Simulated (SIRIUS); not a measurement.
The system is TePt.

```
Pt Te
1.0
     3.55919    0.00000    0.00000
     0.00000    3.55919    0.00000
     0.00000    0.00000    3.55919
Pt Te
1 1
Cartesian
  0.0000 0.0000 0.0000
  1.7796 1.7796 1.7796
```

Measurements of this composition are mostly on another form, of space group No. 166.

Base run:

```yaml
Program: SIRIUS 7.10.0
Functional: KT2
Potentials_or_basis: PseudoDojo 0.4.1 PBE standard (scalar relativistic)
Cutoff: 1152 eV
Density_cutoff: 4606 eV
k_mesh: 7 × 7 × 7
Occupations: fermi-dirac, width 0.05 eV
Spin: no spin polarisation
```

Its results: band gap on the k mesh none (metal or under the smearing width); pressure -16.1 GPa.

Q: After a change of settings the same cell gave: band gap on the k mesh none (metal or under the smearing width); pressure -7.5 GPa. Which change was it?
A. functional from KT2 to PW91; libxc names from ["XC_GGA_XC_KT2"] to ["XC_GGA_X_PW91", "XC_GGA_C_PW91"]
B. functional from KT2 to PBEsol; libxc names from ["XC_GGA_XC_KT2"] to ["XC_GGA_X_PBE_SOL", "XC_GGA_C_PBE_SOL"]
C. functional from KT2 to RPBE; libxc names from ["XC_GGA_XC_KT2"] to ["XC_GGA_X_RPBE", "XC_GGA_C_PBE"]
D. functional from KT2 to PBE; libxc names from ["XC_GGA_XC_KT2"] to ["XC_GGA_X_PBE", "XC_GGA_C_PBE"]

A: C.

Caveats: the potentials were made for another functional, which shifts forces and pressure.

Time and hardware: 11 timed runs behind this (inputs of 2 atoms) took 52 to 58 s of wall time each (median 55 s), on one thread of Arm Neoverse V2. For example: PBE single point, 54 s; KT2 single point, 55 s; PW91 single point, 55 s; PBEsol single point, 56 s; RPBE single point, 56 s. The times give a sense of scale, and aren't a controlled comparison. The hosts were shared with other jobs, which can slow a run.
